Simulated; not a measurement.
**Ga2SnSe3: competing structures**

Computed with DFT PBE, scalar-relativistic, plane waves, PAW. All cells share a 420 eV cutoff and Γ-centred k meshes spaced at most about 0.3 Å⁻¹ (about 0.25 or finer for metals, 2π included). No spin polarisation.

Energies over the elements count from the elements' standard structures at the same level, with no fitted energy shifts. The references include grey tin.

All energies are static (0 K, no zero-point motion). The comparison covers the computed candidates alone. Weakly bound directions are ill-defined at this level, which has no dispersion term (P-4m2, P-6m2), and this can change margins and order among such cells. The reference form of Se is held partly by dispersion forces, which this level lacks.

Invented guesses were relaxed alike, and ends that match in structure were merged. ΔE counts from the first row. Coordination counts Se atoms around Ga and Sn (those within 1.25 times the shortest such distance or 1.15 times the sum of covalent radii, 1.27 where that leaves under three; the shortest distance is added where it exceeds 1.18 times the sum of covalent radii; a slash parts the counts of unlike sites). The ends were matched against large subsets of the Crystallography Open Database and the Materials Project, so a missing match doesn't prove that a structure is unreported.

| # | reached from | type and space group | atoms | Å³/atom | coordination | ΔE (meV/atom) | gap on mesh (eV) | in databases |
| --- | --- | --- | --- | --- | --- | --- | --- | --- |
| 1 | Dy2CuAg3 type (P4mm) | P4mm (No. 99) | 6 | 23.4 | Ga 5/6, Sn 5 | 0 | 0.00 | no match |
| 2 | Ti2CuSb3 type (P-4m2) | P-4m2 (No. 115) | 6 | 25.8 | Ga 5, Sn 4 | 119 | 0.00 | no match |
| 3 | Mg3HgAu2 type (P4/mmm) | P4/mmm (No. 123) | 6 | 22.3 | Ga 8 from 3.0 Å, Sn 8 from 3.1 Å | 263 | 0.00 | no match |
| 4 | random cell | P4/mmm (No. 123) | 6 | 28.5 | Ga 4, Sn 4 | 289 | 0.00 | no match |
| 5 | random cell | P-6m2 (No. 187) | 6 | 32.4 | Ga 3 from 3.0 Å/6 from 3.2 Å, Sn 3 | 547 | 0.00 | no match |

The lowest: Space group P4mm (No. 99), tetragonal, a = 4.033 Å, c = 8.643 Å. Ga on its first site has 2 Se at 2.55–2.63 Å and 4 Se at 2.85 Å; Ga on its second site is surrounded by 1 Se at 2.64 Å, 4 Se at 2.85 Å and 1 Sn at 2.97 Å; Sn has 5 Se at 2.89–3.04 Å and 1 Ga at 2.97 Å; Se on its first site has 1 Ga at 2.55 Å and 4 Ga at 2.85 Å; Se on its second site is surrounded by 1 Ga at 2.63 Å and 4 Sn at 2.89 Å; 1 more site not described. Its energy over the elements is −0.34 eV/atom. A negative formation energy is needed for stability but isn't enough: competing phases decide. An observed structure of this formula, if there is one, may be missing.

```yaml
crystal:
  lattice:
    - [4.03319, 0.00000, 0.00000]
    - [0.00000, 4.03319, 0.00000]
    - [0.00000, 0.00000, 8.64281]
  atoms:
    - { symbol: Ga, position: [0.00000, 0.00000, 0.90309] }
    - { symbol: Ga, position: [0.50000, 0.50000, 0.60681] }
    - { symbol: Sn, position: [0.50000, 0.50000, 0.26328] }
    - { symbol: Se, position: [0.00000, 0.00000, 0.60783] }
    - { symbol: Se, position: [0.00000, 0.00000, 0.20703] }
    - { symbol: Se, position: [0.50000, 0.50000, 0.91196] }
```

The second: Space group P-4m2 (No. 115), tetragonal, a = 3.966 Å, c = 9.835 Å. Ga has 1 Se at 2.63 Å and 4 Se at 2.83 Å; around Sn lie 4 Se at 2.80 Å; Se on a site of symmetry 2mm is surrounded by 1 Ga at 2.63 Å and 4 Ga at 2.83 Å; Se on a site of symmetry -4m2 is surrounded by 4 Sn at 2.80 Å. Counting Se atoms around Ga and Sn, the first has Ga 5/6, Sn 5 and the second has Ga 5, Sn 4. Cells relaxed within their symmetry can be saddle points. Some structure types and database cells were kept out of the candidates from the start, so a known form may be missing.
